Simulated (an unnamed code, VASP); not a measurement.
Two plane-wave programs on Cr

File INCAR:

```
ALGO     = Normal         # electronic algorithm
EDIFF    = 1E-6           # SCF threshold, eV
ENCUT    = 520            # plane-wave cutoff, eV
GGA      = PE             # functional
ISIF     = 2              # what is computed and relaxed
ISMEAR   = -1             # smearing method
LASPH    = True           # aspherical terms in the spheres
LCHARG   = True           # write CHGCAR
LELF     = True           # ELF
LREAL    = False          # projectors in reciprocal space
LVHAR    = True         
LWAVE    = False          # write WAVECAR
NBANDS   = 12             # bands
NELM     = 100            # most SCF steps
PREC     = Accurate       # precision mode
SIGMA    = 0.3            # smearing width, eV
```

Contents of KPOINTS:

```
k-points
0
Gamma
  15 15 15
```

The input POSCAR:

```
Cr
1.0
   -1.4243177237      1.4243177237      1.4243177237
    1.4243177237     -1.4243177237      1.4243177237
    1.4243177237      1.4243177237     -1.4243177237
Cr
1
Direct
    0.0000000000      0.0000000000      0.0000000000
```

Input for the unnamed code:

```yaml
crystal:
  lattice:
    - [-1.4243177237, 1.4243177237, 1.4243177237]
    - [1.4243177237, -1.4243177237, 1.4243177237]
    - [1.4243177237, 1.4243177237, -1.4243177237]
  atoms:
    - { symbol: Cr, position: [0.0, 0.0, 0.0] }
hamiltonian:
  xc: pbe
  pseudopotentials:
    kind: paw
    paw:
      Cr: "pseudopotentials/Cr.paw"
basis:
  ecutwfc: 420
  fft_grid_basis: typed
kpoints:
  mp_grid: { grid: [15, 15, 15], shift: [0, 0, 0] }
magnetization:
  spin_polarized: false
scf:
  occupations: { method: fermi_dirac, width: 0.3 }
  lower_state_search: "off"
output:
  stress: true
```

Alike in both runs: task single point; functional PBE; k mesh 15 × 15 × 15; occupations fermi-dirac, width 0.3 eV; no spin polarisation.

|  | VASP | unnamed code |
| --- | --- | --- |
| version | VASP 6.6.1 | unnamed code |
| potentials or method | VASP PAW PBE potentials, release 64 (Cr_pv) | plane waves (420 eV) with PAW, scalar-relativistic |
| plane-wave cutoff (eV) | 520 | 420 |
| valence electrons in the cell | 12 | 14 |

```tsv
	VASP	unnamed code	unnamed code less VASP
pressure (GPa)	1.9	2.3	+0.43
```

With one functional, cell and mesh, what is left measures potentials, basis and numerics. The two sets of potentials don't hold the same shells in valence.

Caveats: the run has no spin polarisation. Spin polarisation is off, so any magnetic state and its effect on volume and gap are missing.

Run times:

- unnamed code: 2.1 s of wall time on 1 thread of an Intel Xeon Platinum 8259CL (Skylake/Cascade Lake), started by `dft run input.yaml --threads 1 --pin off --max-ram 3584MiB --backend cpu --events-out ev --progress --plain --runs-dir out`.

Each time is that of a single run on a shared host, so it is rough. A time includes anything else that the run computed. The unnamed code was a development build. These times show the scale of the cost.
